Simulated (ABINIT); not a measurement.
Here is an ABINIT 10.8.3 (patched build) calculation.

run.abi

```
pp_dirpath "./"
pseudos "Te.GGA_PBE-JTH.xml, Pt.GGA_PBE-JTH.xml"

acell 3*1.0 Angstrom
rprim
     0.0000000000     2.8730281600     2.8730281600
     2.8730281600     0.0000000000     2.8730281600
     2.8730281600     2.8730281600     0.0000000000
ntypat 2
znucl 52 78
natom 2
typat 1 2
xred
     0.7471350000     0.7463560000     0.7382700000
    -0.0094170000    -0.0028070000     0.0070460000
chkprim 0
chksymtnons 0
tolsym 1.0e-6

ecut 16.0
pawecutdg 32.0
pawxcdev 0
pawovlp 30

kptopt 1
ngkpt 8 8 8
nshiftk 1
shiftk 0.0 0.0 0.0

ixc 11

nband 12
occopt 3
tsmear 0.05 eV

nstep 100
tolvrs 1.0e-9

iomode 3
prtwf 0
prtden 0
prteig 0
prtebands 0
```

Potentials or basis: JTH PAW PBE v2.0.

Command:

```console
$ abinit run.abi > log 2>&1
```

Question: What does it give for the largest force?

Answer: 1.144 eV/Å.

Question: What does it give for the pressure?

Answer: 22.0 GPa.

Forces in eV/Å, atoms in the order of the input:
```
Te   0.907  0.597 -0.362
Pt  -0.907 -0.597  0.362
```

Caveat: the atomic spheres overlap. The run has no spin-orbit coupling, so splittings on Pt, Te are missing.

The PBE single point behind this (2 atoms in its input) took 2.4 min of wall time on one thread of Arm Neoverse V1. The host was shared with other jobs.
